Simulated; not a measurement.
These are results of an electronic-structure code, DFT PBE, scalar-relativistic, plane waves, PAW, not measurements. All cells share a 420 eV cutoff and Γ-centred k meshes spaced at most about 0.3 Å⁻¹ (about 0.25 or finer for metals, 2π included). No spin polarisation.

Temperature and zero-point effects are left out.

Two forms of Zr2TiC3 were relaxed alike.

1.

```cif
data_structure
_symmetry_space_group_name_H-M 'I4/mmm'
_symmetry_Int_Tables_number 139
_cell_length_a 3.2617
_cell_length_b 3.2617
_cell_length_c 13.7516
_cell_angle_alpha 90.000
_cell_angle_beta 90.000
_cell_angle_gamma 90.000
_cell_volume 146.30
loop_
_atom_site_label
_atom_site_type_symbol
_atom_site_symmetry_multiplicity
_atom_site_Wyckoff_symbol
_atom_site_fract_x
_atom_site_fract_y
_atom_site_fract_z
_atom_site_occupancy
Zr1 Zr 4 e 0.50000 0.50000 0.33654 1
Ti1 Ti 2 b 0.50000 0.50000 0.00000 1
C1 C 4 e 0.50000 0.50000 0.16124 1
C2 C 2 a 0.00000 0.00000 0.00000 1
```

2.

```cif
data_structure
_symmetry_space_group_name_H-M 'P-3m1'
_symmetry_Int_Tables_number 164
_cell_length_a 3.2535
_cell_length_b 3.2535
_cell_length_c 7.9259
_cell_angle_alpha 90.000
_cell_angle_beta 90.000
_cell_angle_gamma 120.000
_cell_volume 72.66
loop_
_atom_site_label
_atom_site_type_symbol
_atom_site_symmetry_multiplicity
_atom_site_Wyckoff_symbol
_atom_site_fract_x
_atom_site_fract_y
_atom_site_fract_z
_atom_site_occupancy
Zr1 Zr 2 d 0.66667 0.33333 0.17360 1
Ti1 Ti 1 b 0.00000 0.00000 0.50000 1
C1 C 2 d 0.66667 0.33333 0.65315 1
C2 C 1 a 0.00000 0.00000 0.00000 1
```

Problem. Which arrangement of the elements on these sites is preferred, and by what margin?

Solution. Cell 2 is lower, by 20 meV/atom. The two share one framework of sites and differ in which element sits where. Cell 1 has Zr and Ti ordered on rock salt sites, space group I4/mmm (No. 139), 12.2 Å³/atom and no gap on its mesh; cell 2 has Zr and Ti ordered on rock salt sites, space group P-3m1 (No. 164), 12.1 Å³/atom and no gap. Counting C atoms around Ti and Zr (those within 1.25 times the shortest such distance or 1.15 times the sum of covalent radii), cell 1 and cell 2 both have Zr 6, Ti 6. Both come from invented guesses. Shaken at random and relaxed again, cell 1 came back. Shaken at random and relaxed again, cell 2 came back. Checks on cell 2: no imaginary mode on a 3×3×1 q mesh.

The k mesh leaves some 4 meV/atom of noise in the energy of each metallic cell.
